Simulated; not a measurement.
Theory: DFT PBE, scalar-relativistic, plane waves, PAW. All cells share a 420 eV cutoff and Γ-centred k meshes spaced about 0.3 Å⁻¹ or finer (0.25 for metals, 2π included). No spin polarisation.

Relaxed structures of ZrH5, with energies over the first row. Coordination counts H atoms around Zr (those within 1.25 times the shortest such distance or 1.15 times the sum of covalent radii).

| # | form | sites | V (Å³/atom) | coordination | ΔE (meV/atom) |
| --- | --- | --- | --- | --- | --- |
| 1 | P6/mmm | Zr 1b; H 4h, 1a | 6.4 | Zr 14 | 0 |
| 2 | Cm | Zr 2a; H 4b, 2a, 4b | 6.7 | Zr 12 | 6 |

A further structure, relaxed alike:

```cif
data_structure
_symmetry_space_group_name_H-M 'P-3m1'
_symmetry_Int_Tables_number 164
_cell_length_a 3.2134
_cell_length_b 3.2134
_cell_length_c 17.4736
_cell_angle_alpha 90.000
_cell_angle_beta 90.000
_cell_angle_gamma 120.000
_cell_volume 156.26
loop_
_atom_site_label
_atom_site_type_symbol
_atom_site_symmetry_multiplicity
_atom_site_Wyckoff_symbol
_atom_site_fract_x
_atom_site_fract_y
_atom_site_fract_z
_atom_site_occupancy
Zr1 Zr 2 d 0.33333 0.66667 0.08486 1
H1 H 2 d 0.66667 0.33333 0.68787 1
H2 H 2 d 0.66667 0.33333 0.64496 1
H3 H 2 c 0.00000 0.00000 0.47855 1
H4 H 2 d 0.33333 0.66667 0.96535 1
H5 H 2 c 0.00000 0.00000 0.14138 1
```

**Question.** Place it among the others.

**Answer.** It is the lowest, 130 meV/atom below row 1, with space group P-3m1 (No. 164) and 13.0 Å³/atom. Counting H atoms around Zr, this cell has Zr 7 and row 1 has Zr 14. This cell holds H–H pairs as short as in free H₂ molecules (shortest 0.75 Å); in row 1 the shortest H–H distance is 1.89 Å. Around Zr lie 7 H at 2.05–2.10 Å and 6 Zr at 3.21 Å; around H on its first site lies 1 H at 0.75 Å; H on its second site is surrounded by 1 H at 0.75 Å; around H on its third site lies 1 H at 0.75 Å; 2 more sites not described.

For metals, differences of a few meV/atom aren't resolved. Weakly bound directions are ill-defined at this level, which has no dispersion term (P-3m1), and this can change margins and order among such cells. With hydrogen, zero-point motion can shift such differences by 10 meV/atom or more. Trial moments fell under 0.15 μB along the way in P-3m1, P6/mmm and Cm; another start might hold them. The further cell has imaginary phonons (to 193i cm⁻¹), so it is a saddle point at this level. A kick in its own cell came back all the same. Other cells relaxed within their symmetry can be saddle points. Some structure types and database cells were kept out of the candidates from the start, so a known form may be missing.

Wall-clock times, where recorded: PBE single point (3 runs, 6 to 12 atoms), 7.4 to 23 s each on one thread; PBE cell relaxation (3 runs, 6 to 12 atoms), 45 s to 4.6 min each on one thread; PBE phonon run, 19 min on 3 threads. They ran on Intel Xeon at 2.5 GHz (Skylake/Cascade Lake). Launch command of the longest: `dft run input.yaml --threads 3 --pin off --max-ram 7680MiB --backend cpu --events-out ev --progress --plain --runs-dir out`. Each time covers all that its run computed. The hosts were shared, and the program was a development build.
